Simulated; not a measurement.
Molecular dynamics on a 2×2×1 supercell (16 atoms) of LuAlP₂ (ordering on rocksalt), relaxed with r2SCAN. Forces come from PBE in a PAW code: constant energy and volume (NVE), velocities drawn at 100 K, steps of 1.5 fs. Classical nuclei, no spin polarisation; a few dozen steps show the first response, not equilibrium. The structure comes from a prototype and may be hypothetical.

```yaml
crystal:
  lattice:
    - [7.5102268406, 0.0, 0.0]
    - [0.0, 7.5102268406, 0.0]
    - [0.0, 0.0, 5.4322893203]
  atoms:
    - { symbol: Al, position: [0.0, 0.0, 0.0] }
    - { symbol: P, position: [0.0, 0.0, 0.5] }
    - { symbol: Lu, position: [0.25, 0.25, 0.5] }
    - { symbol: P, position: [0.25, 0.25, 0.0] }
    - { symbol: Al, position: [0.0, 0.5, 0.0] }
    - { symbol: P, position: [0.0, 0.5, 0.5] }
    - { symbol: Lu, position: [0.25, 0.75, 0.5] }
    - { symbol: P, position: [0.25, 0.75, 0.0] }
    - { symbol: Al, position: [0.5, 0.0, 0.0] }
    - { symbol: P, position: [0.5, 0.0, 0.5] }
    - { symbol: Lu, position: [0.75, 0.25, 0.5] }
    - { symbol: P, position: [0.75, 0.25, 0.0] }
    - { symbol: Al, position: [0.5, 0.5, 0.0] }
    - { symbol: P, position: [0.5, 0.5, 0.5] }
    - { symbol: Lu, position: [0.75, 0.75, 0.5] }
    - { symbol: P, position: [0.75, 0.75, 0.0] }
kpoints:
  mp_grid: { grid: [2, 2, 2] }
hamiltonian:
  xc: pbe
scf:
  occupations: { method: fermi_dirac, width: 0.02 }
md:
  ensemble: nve
  temperature: 100
  timestep: 1.5
  n_steps: 30
  initial_velocities: maxwell_boltzmann
  seed: 3362
```

Command: `dft run input.yaml --threads 4 --pin off --max-ram 3686MiB --backend cpu --events-out ev --progress --plain --runs-dir out`.

Problem. What wall time did it need on 4 threads of Intel(R) Xeon(R) 6975P-C (Granite Rapids), on a shared host, and how much host memory at the peak?

Solution. About 39 s, with a peak of 1.1 GiB.

Problem. How do temperature and energy develop?

Solution. The temperature goes from 100 K to 67 K in 45 fs. The atoms start on their lattice sites with kinetic energy alone, so much of it first passes into potential energy. The conserved energy stays within 0.01 meV an atom. By the last step the atoms have moved 0.09 Å in the root mean square, the drift of the whole cell taken out, 0.19 Å at most.
```tsv
step	t (fs)	T (K)	free energy F from step 0 (meV/atom)	kinetic energy (meV/atom)	largest force (eV/Å)
0	0	100	0.0	12.1	0.00
1	1.5	100	0.0	12.1	0.07
2	3	99	0.1	12.0	0.15
3	4.5	98	0.2	11.9	0.22
4	6	97	0.4	11.7	0.29
5	7.5	95	0.6	11.5	0.36
6	9	93	0.9	11.2	0.42
7	10.5	90	1.2	10.9	0.48
8	12	88	1.5	10.6	0.54
9	13.5	85	1.8	10.3	0.59
10	15	82	2.1	10.0	0.63
11	16.5	80	2.4	9.7	0.67
12	18	77	2.7	9.4	0.70
13	19.5	75	3.0	9.1	0.72
14	21	73	3.3	8.9	0.73
15	22.5	71	3.5	8.6	0.74
16	24	70	3.7	8.5	0.74
17	25.5	69	3.8	8.3	0.72
18	27	68	3.9	8.2	0.71
19	28.5	67	4.0	8.2	0.68
20	30	67	4.0	8.1	0.64
21	31.5	67	4.0	8.1	0.60
22	33	67	4.0	8.1	0.55
23	34.5	67	4.0	8.1	0.52
24	36	67	4.0	8.2	0.52
25	37.5	68	3.9	8.2	0.52
26	39	68	3.9	8.2	0.53
27	40.5	68	3.9	8.2	0.53
28	42	68	3.9	8.2	0.53
29	43.5	67	4.0	8.2	0.52
30	45	67	4.0	8.1	0.52
```

Positions (Å) and forces (eV/Å) at step 30:
```
Al  -0.083  -0.010   0.005     0.068   0.033   0.025
P   -0.016  -0.014   2.750     0.011   0.038   0.067
Lu   1.858   1.856   2.741     0.321  -0.003   0.008
P    1.798   1.935   0.029     0.092  -0.097  -0.080
Al   0.004   3.648  -0.162     0.023   0.149   0.010
P   -0.026   3.760   2.598     0.155   0.030   0.289
Lu   1.903   5.600   2.745    -0.019   0.252   0.012
P    1.838   5.621   0.032    -0.007   0.109  -0.054
Al   3.821  -0.054  -0.059    -0.153  -0.004  -0.108
P    3.733  -0.011   2.809     0.063   0.150  -0.241
Lu   5.658   1.921   2.683    -0.188  -0.475   0.099
P    5.631   1.930  -0.015    -0.212  -0.038  -0.077
Al   3.654   3.774   0.061     0.008  -0.076   0.018
P    3.728   3.729   2.774     0.149   0.100  -0.031
Lu   5.663   5.646   2.700    -0.244  -0.139   0.073
P    5.597   5.705  -0.003    -0.068  -0.027  -0.010
```
